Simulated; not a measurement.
All cells below were computed with PBE (plane-wave PAW, no spin polarisation, atoms fixed as given).

Question: Which of them gave these results: gap on the mesh 5.91 eV, pressure -0.3 GPa, largest force 0.00 eV/Å, largest positive Bader charge +0.86 e?
A.
KF (420 eV, 8×8×8 mesh on the cell that ran, as a rule the primitive one, fermi-dirac 0.1 eV)
```cif
data_structure
_symmetry_space_group_name_H-M 'Fm-3m'
_symmetry_Int_Tables_number 225
_cell_length_a 5.4379
_cell_length_b 5.4379
_cell_length_c 5.4379
_cell_angle_alpha 90.000
_cell_angle_beta 90.000
_cell_angle_gamma 90.000
_cell_volume 160.80
loop_
_atom_site_label
_atom_site_type_symbol
_atom_site_symmetry_multiplicity
_atom_site_Wyckoff_symbol
_atom_site_fract_x
_atom_site_fract_y
_atom_site_fract_z
_atom_site_occupancy
K1 K 4 a 0.00000 0.00000 0.00000 1
F1 F 4 b 0.50000 0.00000 0.00000 1
```
B.
YSi2 (420 eV, 9×9×8 mesh on the cell that ran, as a rule the primitive one, gaussian 0.0348 eV)
```cif
data_structure
_symmetry_space_group_name_H-M 'P6/mmm'
_symmetry_Int_Tables_number 191
_cell_length_a 4.1208
_cell_length_b 4.1208
_cell_length_c 4.0239
_cell_angle_alpha 90.000
_cell_angle_beta 90.000
_cell_angle_gamma 120.000
_cell_volume 59.17
loop_
_atom_site_label
_atom_site_type_symbol
_atom_site_symmetry_multiplicity
_atom_site_Wyckoff_symbol
_atom_site_fract_x
_atom_site_fract_y
_atom_site_fract_z
_atom_site_occupancy
Si1 Si 2 d 0.33333 0.66667 0.50000 1
Y1 Y 1 a 0.00000 0.00000 0.00000 1
```
C.
LuSe (420 eV, 11×11×11 mesh on the cell that ran, as a rule the primitive one, fermi-dirac 0.1 eV)
```cif
data_structure
_symmetry_space_group_name_H-M 'Fm-3m'
_symmetry_Int_Tables_number 225
_cell_length_a 5.5270
_cell_length_b 5.5270
_cell_length_c 5.5270
_cell_angle_alpha 90.000
_cell_angle_beta 90.000
_cell_angle_gamma 90.000
_cell_volume 168.83
loop_
_atom_site_label
_atom_site_type_symbol
_atom_site_symmetry_multiplicity
_atom_site_Wyckoff_symbol
_atom_site_fract_x
_atom_site_fract_y
_atom_site_fract_z
_atom_site_occupancy
Se1 Se 4 b 0.50000 0.00000 0.00000 1
Lu1 Lu 4 a 0.00000 0.00000 0.00000 1
```

Answer: A. The others gave YSi2: no gap, -1.9 GPa; LuSe: no gap, 5.8 GPa.

Origins: KF, a known structure type with other elements, at an estimated volume; YSi2, a known structure type with other elements, at an estimated volume; LuSe, a known structure type with other elements, at an estimated volume. Caveats for one or more cells: many states at the Fermi level without spin polarisation, so a magnetic state may lie lower.

Time and hardware: 3 timed runs behind this (inputs of 2 to 3 atoms) took 11 to 15 s of wall time each, on one thread (processor not recorded). The program was a development build.
